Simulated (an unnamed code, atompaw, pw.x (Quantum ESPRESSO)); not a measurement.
# B: does the PAW (atompaw) potential hold in the solid?

```json
{"Element": "boron", "Generator": "atompaw 4.2.0.5", "Type": "PAW", "Functional": "PBE", "Relativity": "scalar-relativistic", "Frozen core": "[He]", "Valence charge": "3", "Reference configuration": "2s2 2p1", "Partial waves": "2s (bound): rc 3.00 bohr; 2s channel at -0.35 Ry: rc 3.00 bohr; 2p (bound): rc 3.00 bohr; 2p channel at 0.3 Ry: rc 3.00 bohr; 3d channel at 0.2 Ry: rc 3.00 bohr", "Local potential": "ultrasoft scheme with l = 3 at 0 Ry, radius 2.55 bohr", "Core correction": "smooth core density matched at 2.65 bohr", "Augmentation charge": "sinc compensation charge, radius 2.90 bohr; PAW radius 3.00 bohr; waves and projectors: custom polynom gramschmidtortho"}
```

Atomic tests: cutoffs needed: 6 Ry and 8 Ry (the cutoffs (Ry, on a coarse ladder) from which the occupation-weighted sum of valence levels, in a spherical-Bessel basis at the reference potential, stays within 10 and 1 mRy of its value at 400 Ry); ghost test: no extra level below or beside the all-electron valence levels (s, p, d, f tested) (spherical-Bessel basis up to 400 Ry, 20 bohr box); lowest eigenvalue of the overlap operator: 0.93 (s channel).

Crystal test: bcc B in pw.x 7.5, no spin, 18³ k-points, Fermi–Dirac smearing 0.01 Ry, cutoffs 40/400 Ry. The lattice is a test structure that the element need not adopt, and mesh and smearing are coarse.

pw.x input:

```
&control
  calculation='scf', prefix='x', pseudo_dir='./', outdir='./tmp', tstress=.true., disk_io='none'
/
&system
  ibrav=0, nat=1, ntyp=1, ecutwfc=40, ecutrho=400, nbnd=8,
  occupations='smearing', smearing='fd', degauss=0.01
/
&electrons
  conv_thr=1e-09, mixing_beta=0.4, electron_maxstep=70
/
ATOMIC_SPECIES
B 1.0 B.UPF
CELL_PARAMETERS angstrom
  -1.15592406 1.15592406 1.15592406
  1.15592406 -1.15592406 1.15592406
  1.15592406 1.15592406 -1.15592406
ATOMIC_POSITIONS crystal
B 0.0000 0.0000 0.0000
K_POINTS automatic
18 18 18 0 0 0
```

```bash
pw.x < B.scf.in > B.scf.out
```

Question: How does the run end?

Answer: It converges; the pressure is 28.91 GPa against -1.02 GPa from all-electron LAPW. The largest radius (3.00 bohr) exceeds half the bond length (1.89 bohr), so the spheres overlap, which is one possible source of error among others. This is a poor potential for the solid. The log shows:

```
     lattice parameter (alat)  =       3.7835  a.u.
     unit-cell volume          =      41.6912 (a.u.)^3
     number of electrons       =         3.00
     number of Kohn-Sham states=            8
     kinetic-energy cutoff     =      40.0000  Ry
     charge density cutoff     =     400.0000  Ry
     scf convergence threshold =      1.0E-09
     Exchange-correlation= SLA PW PBX PBC
     number of k points=   195  Fermi-Dirac smearing, width (Ry)=  0.0100
     iteration #  1     ecut=    40.00 Ry     beta= 0.40
     total energy              =     -11.31632480 Ry
     estimated scf accuracy    <       0.00352958 Ry
     iteration #  2     ecut=    40.00 Ry     beta= 0.40
     total energy              =     -11.30889850 Ry
     estimated scf accuracy    <       0.00152616 Ry
     iteration #  3     ecut=    40.00 Ry     beta= 0.40
     total energy              =     -11.31067845 Ry
     estimated scf accuracy    <       0.00001825 Ry
     iteration #  4     ecut=    40.00 Ry     beta= 0.40
     total energy              =     -11.31075759 Ry
     estimated scf accuracy    <       0.00000384 Ry
     iteration #  5     ecut=    40.00 Ry     beta= 0.40
     total energy              =     -11.31076022 Ry
     estimated scf accuracy    <       0.00000075 Ry
     iteration #  6     ecut=    40.00 Ry     beta= 0.40
     total energy              =     -11.31076014 Ry
     estimated scf accuracy    <          5.3E-09 Ry
     iteration #  7     ecut=    40.00 Ry     beta= 0.40
     total energy              =     -11.31076015 Ry
     estimated scf accuracy    <          1.0E-09 Ry
     iteration #  8     ecut=    40.00 Ry     beta= 0.40
     the Fermi energy is    14.1061 ev
!    total energy              =     -11.31076016 Ry
     estimated scf accuracy    <          2.4E-10 Ry
     smearing contrib. (-TS)   =      -0.00110701 Ry
     convergence has been achieved in   8 iterations
          total   stress  (Ry/bohr**3)                   (kbar)     P=      289.08
     Message from routine punch:
     Nothing written, as per user request (disk_io='none')
```

One of the runs behind this, made with atompaw, needed 0.69 s of wall time on one thread (processor not recorded). Command: `atompaw < B.input > B.log`.
